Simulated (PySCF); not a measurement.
The system is F3C2H, in a box.

```xyz
6
Lattice="11.0000 0.0000 0.0000 0.0000 12.0000 0.0000 0.0000 0.0000 12.0000" Properties=species:S:1:pos:R:3 pbc="T T T"
F     4.6272    5.3132    7.3415
C     5.1599    6.2705    6.5832
C     5.8559    5.9675    5.5030
F     6.0911    4.7548    5.0743
F     6.3988    6.8758    4.7265
H     4.9887    7.2872    6.9030
```

Base run:

* Program: PySCF 2.14.0
* Functional: PBE50
* Potentials or basis: def2-svp (all-electron)
* k mesh: 1 × 1 × 1
* Occupations: fixed
* Spin: no spin polarisation

Its results: gap between the frontier levels 10.75 eV.

Task: After a change of settings the same cell gave: gap between the frontier levels 8.22 eV. Which change was it?
A. functional from PBE50 to B97-D; dispersion from none to D3(OP)
B. functional from PBE50 to SCAN0
C. functional from PBE50 to PBE0; dispersion from none to D3(BJ)

Result: C.

Caveats: this is a molecule in a periodic box at the Γ point, so its band gap is the HOMO-LUMO gap; the basis of atomic orbitals isn't converged, which shifts pressures, moduli and gaps.

Runs at the PBE level aren't shown here.

Run times: 4 timed runs behind this (inputs of 6 atoms) took 21 to 24 s of wall time each, on 2 threads of Intel Xeon at 2.5 GHz (Skylake/Cascade Lake). The hosts were shared with other jobs, which can slow a run.
